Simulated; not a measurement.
These are results of DFT PBE, scalar-relativistic, plane waves, PAW, not measurements. Cutoff 420 eV, Γ-centred meshes of about 0.25 Å⁻¹ or finer for metals and 0.3 Å⁻¹ for insulators (2π included), Gaussian smearing. Collinear spin where magnetic atoms keep a moment. Cell and atoms relax within the symmetry of the start, first on a coarse mesh.

One candidate of a structure search for Gd2NF3 was built on the sites of a database cell of Zr2As3S (P4mm), with a guessed size and parallel starting moments:

Space group P4mm (No. 99). a = 3.473 Å, b = 3.473 Å, c = 7.374 Å, α = 90.00°, β = 90.00°, γ = 90.00°
```
atom  site  symmetry       x       y       z
  Gd    1b       4mm  0.5000  0.5000  0.7286
  Gd    1a       4mm  0.0000  0.0000  0.2702
   N    1a       4mm  0.0000  0.0000  0.6252
   F    2c      2mm. 0.5000  0.0000  0.9986
   F    1b       4mm  0.5000  0.5000  0.3789
```

Task: Where does the relaxation end?

Result: It goes from P4mm at 14.8 Å³/atom to P4mm at 13.2 Å³/atom, with opposed moments up to 6.8 μB. Conventional cell: a = 3.585 Å, c = 6.177 Å. Gd on its first site is surrounded by 5 F at 2.39–2.53 Å and 4 N at 2.63 Å; Gd on its second site is surrounded by 1 N at 2.20 Å, 4 F at 2.34 Å and 4 F at 2.58 Å; N is surrounded by 1 Gd at 2.20 Å, 4 Gd at 2.63 Å and 8 F at 3.06 Å; F on a site of symmetry 2mm is surrounded by 2 Gd at 2.34 Å, 2 Gd at 2.53 Å, 6 F at 2.53–2.68 Å and 2 N at 3.06 Å; 1 more site not described.

```cif
data_structure
_symmetry_space_group_name_H-M 'P 1'
_symmetry_Int_Tables_number 1
_cell_length_a 3.5847
_cell_length_b 3.5847
_cell_length_c 6.1770
_cell_angle_alpha 90.000
_cell_angle_beta 90.000
_cell_angle_gamma 90.000
_cell_volume 79.37
loop_
_atom_site_label
_atom_site_type_symbol
_atom_site_fract_x
_atom_site_fract_y
_atom_site_fract_z
_atom_site_occupancy
Gd1 Gd 0.50000 0.50000 0.73098 1
Gd2 Gd 0.00000 0.00000 0.26436 1
N1 N 0.00000 0.00000 0.62001 1
F1 F 0.50000 0.00000 0.02053 1
F2 F 0.00000 0.50000 0.02053 1
F3 F 0.50000 0.50000 0.34359 1
```

Task: Compare it with the best structure found for Gd2NF3 at this level.

Result: It lies 159 meV/atom above the lowest cell, which is no proven ground state. Space group P4_2/mcm (No. 132), tetragonal, a = 5.663 Å, c = 5.627 Å. Around Gd lie 2 N at 2.24 Å, 4 F at 2.46 Å and 2 F at 2.66 Å; around N lie 4 Gd at 2.24 Å, 2 N at 2.81 Å and 4 F at 2.83 Å; F on a site of symmetry 222 has 4 Gd at 2.46 Å, 4 F at 2.81–2.83 Å and 2 N at 2.83 Å; F on a site of symmetry -42m is surrounded by 4 Gd at 2.66 Å and 6 F at 2.81–2.83 Å. Counting F or N atoms around Gd (for each partner element, those within 1.25 times its shortest distance or 1.15 times the sum of covalent radii, where it is the nearest in units of that sum or under 1.3; a plus sign parts groups by distance over the sum of covalent radii), the guess's end has Gd 9 and the lowest cell has Gd 2+6. The lowest cell has 15.0 Å³/atom and a gap of 1.88 eV on its mesh, against a gap of 1.09 eV for the guess's end.

Kohn–Sham gaps at this level usually fall short of measured ones. The 4f shell of Gd is treated without a Hubbard U, which places its levels poorly. The magnetic state reached may not be the lowest. The guess's end is held by its symmetry and can be a saddle point. Some types were kept out of the candidates beforehand, so the set may lack a known form.

Timing: 3 of the runs behind this (PBE cell relaxation; inputs of 6 to 12 atoms) needed 2.2 to 20 min of wall time each, on one thread of Intel Xeon at 2.7 GHz. Launch command: `dft run input.yaml --threads 1 --pin off --max-ram 2560MiB --backend cpu --events-out ev --progress --plain --runs-dir out`. The hosts were shared, and the program was a development build.
